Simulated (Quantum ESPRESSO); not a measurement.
# Simulated XPS, UPS and emission spectra of KZnF3, part 6 of 21

Wanted: projected DOS of KZnF3, weighted into photoemission and X-ray emission spectra, at several levels of theory.

Quantum ESPRESSO 7.5; DFT, PBE, plane waves, ultrasoft GBRV pseudopotentials, scalar-relativistic (the session's first sound run).

So far, pressure (GPa): step 2 (the base run: self-consistent run) 3.95; step 6 (LDA ultrasoft GBRV, potentials gbrv-LDA-1.5) -5.31.

## (7) With LDA: levels for the DOS

Level of this step: DFT, LDA, plane waves, ultrasoft GBRV pseudopotentials, scalar-relativistic (Quantum ESPRESSO).

The levels for the density of states are solved on the fixed potential, without another SCF cycle.

nscf.in

```
&control
  calculation = 'nscf'
  prefix = 'pes'
  outdir = './tmp'
  pseudo_dir = './pp'
  verbosity = 'high'
/
&system
  ibrav = 0
  nat = 5
  ntyp = 3
  ecutwfc = 40.0
  ecutrho = 200.0
  occupations = 'smearing'
  nbnd = 39
  smearing = 'fd'
  degauss = 0.00147
/
&electrons
  conv_thr = 3e-08
  mixing_beta = 0.5
  electron_maxstep = 120
  diago_full_acc = .true.
/
ATOMIC_SPECIES
Zn 65.3800 zn_lda_v1.uspp.F.UPF
K 39.0983 k_lda_v1.4.uspp.F.UPF
F 18.9984 f_lda_v1.4.uspp.F.UPF
CELL_PARAMETERS angstrom
 4.050000000 0.000000000 0.000000000
 0.000000000 4.050000000 0.000000000
 0.000000000 0.000000000 4.050000000
ATOMIC_POSITIONS crystal
Zn 0.500000000 0.500000000 0.500000000
K 0.000000000 0.000000000 0.000000000
F 0.500000000 0.000000000 0.500000000
F 0.000000000 0.500000000 0.500000000
F 0.500000000 0.500000000 0.000000000
K_POINTS automatic
10 10 10 0 0 0
```

Command:

```bash
OMP_NUM_THREADS=1 mpirun -n 4 pw.x -nk 4 -in nscf.in > nscf.out
```

The log of the run:

```text
[banner, memory and clock lines left out]
Program PWSCF v.7.5 starts

          URL

     Atomic positions and unit cell read from directory:
     ./tmp/pes.save/

     Message from routine setup:
     using ibrav=0 with symmetry is DISCOURAGED, use correct ibrav instead

     G-vector sticks info

     bravais-lattice index     =            0
     lattice parameter (alat)  =       7.6534  a.u.
     unit-cell volume          =     448.2927 (a.u.)^3
     number of atoms/cell      =            5
     number of atomic types    =            3
     number of electrons       =        50.00
     number of Kohn-Sham states=           39
     kinetic-energy cutoff     =      40.0000  Ry
     charge density cutoff     =     200.0000  Ry
     Exchange-correlation=  SLA  PZ   NOGX NOGC
                           (   1   1   0   0   0   0   0)

     celldm(1)=   7.653391  celldm(2)=   0.000000  celldm(3)=   0.000000
     celldm(4)=   0.000000  celldm(5)=   0.000000  celldm(6)=   0.000000

     crystal axes: (cart. coord. in units of alat)
               a(1) = (   1.000000   0.000000   0.000000 )
               a(2) = (   0.000000   1.000000   0.000000 )
               a(3) = (   0.000000   0.000000   1.000000 )

     reciprocal axes: (cart. coord. in units 2 pi/alat)
               b(1) = (  1.000000  0.000000  0.000000 )
               b(2) = (  0.000000  1.000000  0.000000 )
               b(3) = (  0.000000  0.000000  1.000000 )

     PseudoPot. # 1 for Zn read from file:
     ./pp/zn_lda_v1.uspp.F.UPF
     Pseudo is Ultrasoft, Zval = 20.0
     Generated by new atomic code, or converted to UPF format
     Using radial grid of  943 points,  6 beta functions with:
                l(1) =   0
                l(2) =   0
                l(3) =   1
                l(4) =   1
                l(5) =   2
                l(6) =   2
     Q(r) pseudized with  8 coefficients,  rinner =    1.100   1.100   1.100
                                                       1.100   1.100

     PseudoPot. # 2 for K  read from file:
     ./pp/k_lda_v1.4.uspp.F.UPF
     Pseudo is Ultrasoft + core correction, Zval =  9.0
     Generated by new atomic code, or converted to UPF format
     Using radial grid of  841 points,  6 beta functions with:
                l(1) =   0
                l(2) =   0
                l(3) =   1
                l(4) =   1
                l(5) =   2
                l(6) =   2
     Q(r) pseudized with  6 coefficients,  rinner =    1.500   1.500   1.500
                                                       1.500   1.500

     PseudoPot. # 3 for F  read from file:
     ./pp/f_lda_v1.4.uspp.F.UPF
     Pseudo is Ultrasoft, Zval =  7.0
     Generated by new atomic code, or converted to UPF format
     Using radial grid of  799 points,  4 beta functions with:
                l(1) =   0
                l(2) =   0
                l(3) =   1
                l(4) =   1
     Q(r) pseudized with  8 coefficients,  rinner =    0.950   0.950   0.950

     atomic species   valence    mass     pseudopotential
     Zn               20.00    65.38000     Zn( 1.00)
     K                 9.00    39.09830     K ( 1.00)
     F                 7.00    18.99840     F ( 1.00)

     48 Sym. Ops., with inversion, found

                                    s                        frac. trans.

      isym =  1     identity

 cryst.   s( 1) = (     1          0          0      )
                  (     0          1          0      )
                  (     0          0          1      )

 cart.    s( 1) = (  1.0000000  0.0000000  0.0000000 )
                  (  0.0000000  1.0000000  0.0000000 )
                  (  0.0000000  0.0000000  1.0000000 )

      isym =  2     180 deg rotation - cart. axis [0,0,1]

 cryst.   s( 2) = (    -1          0          0      )
                  (     0         -1          0      )
                  (     0          0          1      )

 cart.    s( 2) = ( -1.0000000  0.0000000  0.0000000 )
                  (  0.0000000 -1.0000000  0.0000000 )
                  (  0.0000000  0.0000000  1.0000000 )

      isym =  3     180 deg rotation - cart. axis [0,1,0]

 cryst.   s( 3) = (    -1          0          0      )
                  (     0          1          0      )
                  (     0          0         -1      )

 cart.    s( 3) = ( -1.0000000  0.0000000  0.0000000 )
                  (  0.0000000  1.0000000  0.0000000 )
                  (  0.0000000  0.0000000 -1.0000000 )

      isym =  4     180 deg rotation - cart. axis [1,0,0]

 cryst.   s( 4) = (     1          0          0      )
                  (     0         -1          0      )
                  (     0          0         -1      )

 cart.    s( 4) = (  1.0000000  0.0000000  0.0000000 )
                  (  0.0000000 -1.0000000  0.0000000 )
                  (  0.0000000  0.0000000 -1.0000000 )

      isym =  5     180 deg rotation - cart. axis [1,1,0]

 cryst.   s( 5) = (     0          1          0      )
[...]
cart.    s( 5) = (  0.0000000  1.0000000  0.0000000 )
[...]
isym =  6     180 deg rotation - cart. axis [1,-1,0]

 cryst.   s( 6) = (     0         -1          0      )
[...]
cart.    s( 6) = (  0.0000000 -1.0000000  0.0000000 )
[...]
isym =  7      90 deg rotation - cart. axis [0,0,-1]

 cryst.   s( 7) = (     0         -1          0      )
[...]
cart.    s( 7) = (  0.0000000  1.0000000  0.0000000 )
[...]
isym =  8      90 deg rotation - cart. axis [0,0,1]

 cryst.   s( 8) = (     0          1          0      )
[...]
cart.    s( 8) = (  0.0000000 -1.0000000  0.0000000 )
[...]
isym =  9     180 deg rotation - cart. axis [1,0,1]

 cryst.   s( 9) = (     0          0          1      )
[...]
cart.    s( 9) = (  0.0000000  0.0000000  1.0000000 )
[...]
isym = 10     180 deg rotation - cart. axis [-1,0,1]

 cryst.   s(10) = (     0          0         -1      )
[...]
cart.    s(10) = (  0.0000000  0.0000000 -1.0000000 )
[...]
isym = 11      90 deg rotation - cart. axis [0,1,0]

 cryst.   s(11) = (     0          0         -1      )
[...]
cart.    s(11) = (  0.0000000  0.0000000  1.0000000 )
[...]
isym = 12      90 deg rotation - cart. axis [0,-1,0]

 cryst.   s(12) = (     0          0          1      )
[...]
cart.    s(12) = (  0.0000000  0.0000000 -1.0000000 )
[...]
isym = 13     180 deg rotation - cart. axis [0,1,1]

[...]
1.0000   1.0000   1.0000   1.0000   1.0000   1.0000   1.0000   1.0000
     1.0000   0.0000   0.0000   0.0000   0.0000   0.0000   0.0000   0.0000
     0.0000   0.0000   0.0000   0.0000   0.0000   0.0000   0.0000

          k = 0.0000 0.0000 0.1000 (  1903 PWs)   bands (ev):

  -117.1836 -71.8588 -71.8588 -71.8588 -22.2209 -16.8240 -16.1784 -16.1657
    -5.9091  -5.9053  -5.9053  -0.0627   0.1848   0.1848   0.7786   0.7786
     0.8108   1.1505   1.3196   2.3048   2.3410   2.3410   2.5126   2.5426
     2.5426   8.1374  12.9302  12.9317  13.4955  15.2819  15.2819  15.3066
    18.1091  18.2664  18.2664  22.9847  22.9847  23.1779  23.7447

     occupation numbers
     1.0000   1.0000   1.0000   1.0000   1.0000   1.0000   1.0000   1.0000
     1.0000   1.0000   1.0000   1.0000   1.0000   1.0000   1.0000   1.0000
     1.0000   1.0000   1.0000   1.0000   1.0000   1.0000   1.0000   1.0000
     1.0000   0.0000   0.0000   0.0000   0.0000   0.0000   0.0000   0.0000
     0.0000   0.0000   0.0000   0.0000   0.0000   0.0000   0.0000

          k = 0.0000 0.0000 0.2000 (  1915 PWs)   bands (ev):

[...]
17.9136  18.4934  18.4934  22.1799  22.1799  22.6101  22.6374

     occupation numbers
[...]
0.0000   0.0000   0.0000   0.0000   0.0000   0.0000   0.0000

          k = 0.0000 0.0000 0.3000 (  1924 PWs)   bands (ev):

[...]
17.6814  18.8580  18.8580  21.3556  21.3619  21.3619  22.0715

     occupation numbers
[...]
0.0000   0.0000   0.0000   0.0000   0.0000   0.0000   0.0000

          k = 0.0000 0.0000 0.4000 (  1912 PWs)   bands (ev):

[...]
17.3292  19.3413  19.3413  20.3934  20.6092  20.6092  21.6632

     occupation numbers
[...]
0.0000   0.0000   0.0000   0.0000   0.0000   0.0000   0.0000

          k = 0.0000 0.0000-0.5000 (  1936 PWs)   bands (ev):

[...]
16.8157  19.8612  19.8612  20.0008  20.0008  20.0601  21.5152

     occupation numbers
[...]
0.0000   0.0000   0.0000   0.0000   0.0000   0.0000   0.0000

          k = 0.0000 0.1000 0.1000 (  1905 PWs)   bands (ev):

[...]
17.9518  18.3379  18.4187  22.3033  22.5333  23.5065  23.5809

     occupation numbers
[...]
0.0000   0.0000   0.0000   0.0000   0.0000   0.0000   0.0000

          k = 0.0000 0.1000 0.2000 (  1916 PWs)   bands (ev):

[...]
17.7049  18.5450  18.6874  21.5065  21.6672  22.6869  23.2798

     occupation numbers
[...]
0.0000   0.0000   0.0000   0.0000   0.0000   0.0000   0.0000

          k = 0.0000 0.1000 0.3000 (  1923 PWs)   bands (ev):

[...]
occupation numbers
[...]
k = 0.0000 0.1000 0.4000 (  1910 PWs)   bands (ev):

[...]
occupation numbers
[...]
k = 0.0000 0.1000-0.5000 (  1912 PWs)   bands (ev):

[...]
occupation numbers
[...]
k = 0.0000 0.2000 0.2000 (  1917 PWs)   bands (ev):

[...]
occupation numbers
[...]
k = 0.0000 0.2000 0.3000 (  1924 PWs)   bands (ev):

[...]
occupation numbers
[...]
k = 0.0000 0.2000 0.4000 (  1913 PWs)   bands (ev):

[...]
occupation numbers
[...]
k = 0.0000 0.2000-0.5000 (  1916 PWs)   bands (ev):

[...]
occupation numbers
[...]
k = 0.0000 0.3000 0.3000 (  1911 PWs)   bands (ev):

[...]
occupation numbers
[...]
k = 0.0000 0.3000 0.4000 (  1915 PWs)   bands (ev):

[...]
k = 0.0000 0.3000-0.5000 (  1922 PWs)   bands (ev):

[...]
k = 0.0000 0.4000 0.4000 (  1933 PWs)   bands (ev):

[...]
k = 0.0000 0.4000-0.5000 (  1930 PWs)   bands (ev):

[...]
k = 0.0000-0.5000-0.5000 (  1924 PWs)   bands (ev):

[...]
k = 0.1000 0.1000 0.1000 (  1902 PWs)   bands (ev):

[...]
k = 0.1000 0.1000-0.5000 (  1918 PWs)   bands (ev):

[...]
k = 0.1000 0.2000-0.5000 (  1918 PWs)   bands (ev):

[...]
k = 0.1000 0.3000-0.5000 (  1916 PWs)   bands (ev):

[...]
k = 0.1000 0.4000-0.5000 (  1914 PWs)   bands (ev):

[...]
k = 0.1000-0.5000-0.5000 (  1936 PWs)   bands (ev):

[...]
k = 0.2000 0.2000 0.4000 (  1924 PWs)   bands (ev):

[...]
k = 0.2000 0.2000-0.5000 (  1924 PWs)   bands (ev):

[...]
k = 0.2000 0.3000 0.3000 (  1906 PWs)   bands (ev):

[...]
k = 0.2000 0.3000 0.4000 (  1912 PWs)   bands (ev):

[...]
k = 0.2000 0.3000-0.5000 (  1910 PWs)   bands (ev):

[...]
k = 0.2000 0.4000 0.4000 (  1907 PWs)   bands (ev):

[...]
k = 0.2000 0.4000-0.5000 (  1916 PWs)   bands (ev):

[...]
k = 0.2000-0.5000-0.5000 (  1916 PWs)   bands (ev):

[...]
k = 0.3000 0.3000 0.3000 (  1914 PWs)   bands (ev):

[...]
k = 0.3000 0.3000 0.4000 (  1911 PWs)   bands (ev):

[...]
k = 0.3000 0.3000-0.5000 (  1910 PWs)   bands (ev):

[...]
occupation numbers
[...]
k = 0.3000 0.4000 0.4000 (  1901 PWs)   bands (ev):

[...]
occupation numbers
[...]
k = 0.3000 0.4000-0.5000 (  1904 PWs)   bands (ev):

[...]
occupation numbers
[...]
k = 0.3000-0.5000-0.5000 (  1900 PWs)   bands (ev):

[...]
occupation numbers
[...]
k = 0.4000 0.4000 0.4000 (  1908 PWs)   bands (ev):

[...]
17.3622  17.9090  17.9090  18.8630  18.8976  18.8976  24.7496

     occupation numbers
[...]
0.0000   0.0000   0.0000   0.0000   0.0000   0.0000   0.0000

          k = 0.4000 0.4000-0.5000 (  1904 PWs)   bands (ev):

[...]
17.1158  17.6956  18.2018  18.5187  18.6116  18.9543  25.0091

     occupation numbers
[...]
0.0000   0.0000   0.0000   0.0000   0.0000   0.0000   0.0000

          k = 0.4000-0.5000-0.5000 (  1900 PWs)   bands (ev):

[...]
17.2836  17.2836  18.1901  18.4210  18.6292  18.6292  25.4455

     occupation numbers
[...]
0.0000   0.0000   0.0000   0.0000   0.0000   0.0000   0.0000

          k =-0.5000-0.5000-0.5000 (  1904 PWs)   bands (ev):

  -117.1836 -71.8590 -71.8590 -71.8590 -22.1682 -16.3243 -16.3243 -16.3243
    -6.0898  -6.0898  -6.0898  -2.0104  -1.0198  -1.0198  -0.0375  -0.0375
    -0.0375   2.4396   2.4396   2.4396   2.9202   2.9202   2.9202   4.3265
     4.3265  12.5759  12.5759  12.5759  14.3827  16.2339  16.8528  16.8528
    17.4724  17.4724  17.4724  18.4815  18.4815  18.4815  26.1717

     occupation numbers
     1.0000   1.0000   1.0000   1.0000   1.0000   1.0000   1.0000   1.0000
     1.0000   1.0000   1.0000   1.0000   1.0000   1.0000   1.0000   1.0000
     1.0000   1.0000   1.0000   1.0000   1.0000   1.0000   1.0000   1.0000
     1.0000   0.0000   0.0000   0.0000   0.0000   0.0000   0.0000   0.0000
     0.0000   0.0000   0.0000   0.0000   0.0000   0.0000   0.0000

     the Fermi energy is     6.1561 ev
     (compare with:     6.1556 eV, computed in scf)

     XML data file, pseudopotentials, collected wavefunctions

                                        0.00s GPU  (     647 calls)
```

The job ended after 19 s (4 MPI ranks of Arm Neoverse V1, shared host).

(Part 6 of 21 ends here.)

[Logs are printed without paths, hosts, clocks, repeated set-up lines and the standing remarks that a program may print on its own settings, such as how far it seeks lower states.]

[Hosts, paths, dates, database ids (printed as entryN), source tags and the programs' standing remarks are cut or masked in the printed files.]

[Maps of the electrostatic potential energy from the unnamed code leave out the sawtooth potential of an applied field or a dipole correction, so their vacuum need not be flat; work functions include it.]

[Peak lists hold at most the 14 tallest peaks of each spectrum; further lines can be left out.]
